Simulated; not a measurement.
All numbers below come from DFT PBE, scalar-relativistic, plane waves, PAW. All cells share a 420 eV cutoff and Γ-centred k meshes spaced about 0.3 Å⁻¹ or finer (0.25 for metals, 2π included). No spin polarisation.

These are static total energies at zero pressure.

Compare these two cells of SiPdRu5, each relaxed at this level.

A.

```
Si Ru Pd
1.0
     3.94471    0.00000    0.00000
     0.00000    3.94471    0.00000
     0.00000    0.00000    6.49854
Si Ru Pd
1 5 1
Cartesian
  0.0000 0.0000 3.2493
  0.0000 0.0000 0.0000
  1.9724 0.0000 4.6416
  0.0000 1.9724 4.6416
  1.9724 0.0000 1.8569
  0.0000 1.9724 1.8569
  1.9724 1.9724 0.0000
```

B.

```
Si Ru Pd
1.0
     3.67974    0.00000    0.00000
     0.00000    3.67974    0.00000
     0.00000    0.00000    7.71649
Si Ru Pd
1 5 1
Direct
  0.00000 0.00000 0.00000
  0.00000 0.50000 0.74784
  0.50000 0.00000 0.74784
  0.00000 0.50000 0.25216
  0.50000 0.00000 0.25216
  0.50000 0.50000 0.00000
  0.00000 0.00000 0.50000
```

Question: Which is lower in energy, and by how much?

Answer: A is lower, by 130 meV/atom. A has space group P4/mmm (No. 123), 14.4 Å³/atom and no gap on its mesh; B has space group P4/mmm (No. 123), 14.9 Å³/atom and no gap. Counting Pd or Ru atoms around Si (for each partner element, those within 1.25 times its shortest distance or 1.15 times the sum of covalent radii, where it is the nearest in units of that sum or under 1.3), A has Si 8 and B has Si 12. The denser one is the lower, and pressure would at first widen the difference. Even the lower one lies +0.17 eV/atom against the reference forms of the elements (uncorrected), so neither is stable at this level. Both come from trial cells of a structure search, whose lowest cell (P4/mmm, 14.4 Å³/atom) lies 84 meV/atom below the lower of the two.

Trial moments fell under 0.15 μB along the way in P4/mmm; another start might hold them. Cells relaxed within their symmetry can be saddle points. Some candidate types were left out of the draw beforehand, so a known form may be missing.

Wall-clock times with 7 atoms in the input, where recorded: PBE single point (2 runs), 85 to 98 s each; PBE cell relaxation (3 runs), 3.8 to 5.3 min each. They ran on one thread of Intel Xeon at 2.5 GHz (Skylake/Cascade Lake). Launch command: `dft run input.yaml --threads 1 --pin off --max-ram 2560MiB --backend cpu --events-out ev --progress --plain --runs-dir out`. The times give a sense of scale, and aren't a controlled comparison. The hosts were shared with other jobs. The program was a development build.
